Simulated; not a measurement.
**Property card for LaGa**

Method: DFT PBE, scalar-relativistic, plane waves, PAW.

Settings: cutoff 420 eV, Γ-centred mesh 16×16×16 on the computed 2-atom cell, Gaussian smearing of 0.10 eV; no spin polarisation.

The structure is relaxed at this level of theory with its symmetry kept, and needn't be the ground state of this composition.

Space group Fm-3m (No. 225), cubic, a = 6.330 Å. La has 6 Ga at 3.16 Å and 12 La at 4.48 Å; Ga has 6 La at 3.16 Å.

| Quantity | Value |
| --- | --- |
| Volume per atom | 31.70 Å³ |
| Formation energy from the elements' standard states (uncorrected) | -0.223 eV/atom |
| Kohn–Sham band gap | none (metal) |
| Density of states at the Fermi level | 4.7 states/eV per cell |
| Orbital (Löwdin) character within 0.5 eV of the Fermi level | La 5d 51 %, Ga 4p 41 % |
| Bader charge by site (e) | La (1 in the cell) 1.18, Ga (1 in the cell) -1.18 |

Spin-orbit coupling is left out, which matters for the bands of heavy elements. Spin polarisation was left out, and a magnetic state may lie lower.

The cell was found from a structure generator's guess, not taken from experiment. Löwdin shares on free-atom orbitals overweight diffuse shells.

Wall time of the runs with 2 atoms in the input, where recorded: PBE single point, 24 s; PBE cell relaxation, 28 s. They ran on one thread of Intel Xeon Platinum 8375C (Ice Lake). The times give a sense of scale, and aren't a controlled comparison. The hosts were shared, and the program was a development build.
